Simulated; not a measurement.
Below is a relaxed structure of BeCd3S4. The cell was found from a structure generator's guess, not taken from experiment.

Computed with an electronic-structure code, DFT PBE, scalar-relativistic, plane waves, PAW. Cutoff 420 eV, Γ-centred mesh, Gaussian smearing, no spin polarisation.

```yaml
crystal:
  lattice:
    - [-2.83346, 2.83346, 5.60147]
    - [2.83346, -2.83346, 5.60147]
    - [2.83346, 2.83346, -5.60147]
  atoms:
    - { symbol: Be, position: [0.00000, 0.00000, 0.00000] }
    - { symbol: Cd, position: [0.75000, 0.25000, 0.50000] }
    - { symbol: Cd, position: [0.50000, 0.50000, 0.00000] }
    - { symbol: Cd, position: [0.25000, 0.75000, 0.50000] }
    - { symbol: S, position: [0.67140, 0.10666, 0.00000] }
    - { symbol: S, position: [0.89334, 0.89334, 0.56475] }
    - { symbol: S, position: [0.32860, 0.32860, 0.43525] }
    - { symbol: S, position: [0.10666, 0.67140, 0.00000] }
```

The zero of energy is the elements' standard structures at the same level; no fitted shifts are applied.

(1) What space group does it have?

(2) What is its formation energy per atom?

(3) Is it a metal?

(4) From what recipe could a structure generator have reached it?

## Answers

(1) I-42m (No. 121), with Be and Cd ordered on zinc blende sites. Conventional cell: a = 5.667 Å, c = 11.203 Å. Be is surrounded by 4 S at 2.14 Å; Cd on a site of symmetry -4 is surrounded by 4 S at 2.55 Å; Cd on a site of symmetry -42m has 4 S at 2.58 Å; around S lie 1 Be at 2.14 Å and 3 Cd at 2.55–2.58 Å.

(2) −0.729 eV/atom. Whether it is stable depends on the other phases of the system, which aren't compared here.

(3) No, the gap on the 8×8×8 mesh is 1.62 eV.

(4) One such recipe: species swapped into a database cell of VAg3O4 (I-42m, No. 121). Other recipes can lead to the same cell.

The last run used an 8×8×8 mesh for its 8-atom cell and Gaussian smearing of 0.02 eV. Kohn–Sham gaps at this level usually fall short of measured ones. The reference form of S is held partly by dispersion forces, which this level lacks. A later test with randomly moved atoms came back to the same energy, though modes that don't fit the test's cell weren't probed.

Timing: of two of the runs behind this (PBE cell relaxation; inputs of 8 atoms), the shorter took 26 s of wall time and the longer 2.7 min, on one thread of Intel Xeon Platinum 8259CL (Skylake/Cascade Lake). Launch command: `dft run input.yaml --threads 1 --pin off --max-ram 2560MiB --backend cpu --events-out ev --progress --plain --runs-dir out`. The hosts were shared, so the times are rough. The program was a development build.
